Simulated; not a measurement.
Theory: DFT PBE, scalar-relativistic, plane waves, PAW. All cells share a 420 eV cutoff and Γ-centred k meshes spaced at most about 0.3 Å⁻¹ (about 0.25 or finer for metals, 2π included). No spin polarisation.

All energies are static (0 K, no zero-point motion).

Question: Order these relaxed structures of LaY₄F by energy, lowest first, with the energy over the lowest of them.
1. Space group P6/mmm (No. 191), hexagonal, a = 6.066 Å, c = 6.024 Å. La is surrounded by 2 F at 3.01 Å and 12 Y at 3.80 Å; Y has 2 Y at 2.93–3.10 Å, 3 Y at 3.50 Å, 3 La at 3.80 Å and 3 F at 3.83 Å; F is surrounded by 2 La at 3.01 Å and 12 Y at 3.83 Å.
2. Space group P-6m2 (No. 187), hexagonal, a = 7.650 Å, c = 3.659 Å. La is surrounded by 2 La at 3.66 Å, 15 Y at 4.25–4.42 Å and 3 F at 4.42 Å; Y on a site of symmetry -6m2 has 6 Y at 3.09 Å and 2 Y at 3.66 Å; Y on a site of symmetry mm2 is surrounded by 2 F at 2.65 Å, 2 Y at 3.09 Å, 2 Y at 3.33 Å, 2 Y at 3.66 Å and 4 La at 4.25 Å; F is surrounded by 6 Y at 2.65 Å.
3. Space group P4/mmm (No. 123), tetragonal, a = 6.794 Å, c = 4.977 Å. Around La lie 2 F at 2.49 Å and 8 Y at 3.51 Å; around Y lie 1 F at 2.48 Å, 2 Y at 3.29 Å, 2 Y at 3.51 Å and 2 La at 3.51 Å; around F lie 4 Y at 2.48 Å and 2 La at 2.49 Å.

Answer: 2 (0 meV/atom), 1 (252 meV/atom), 3 (454 meV/atom). Counting La or Y atoms around F (for each partner element, those within 1.25 times its shortest distance or 1.15 times the sum of covalent radii, where it is the nearest in units of that sum or under 1.3): cell 2 has F 6; cell 1 has F 2; cell 3 has F 6. All come from invented guesses.

Cells relaxed within their symmetry can be saddle points. Some types were kept out of the candidates beforehand, so the set may lack a known form.
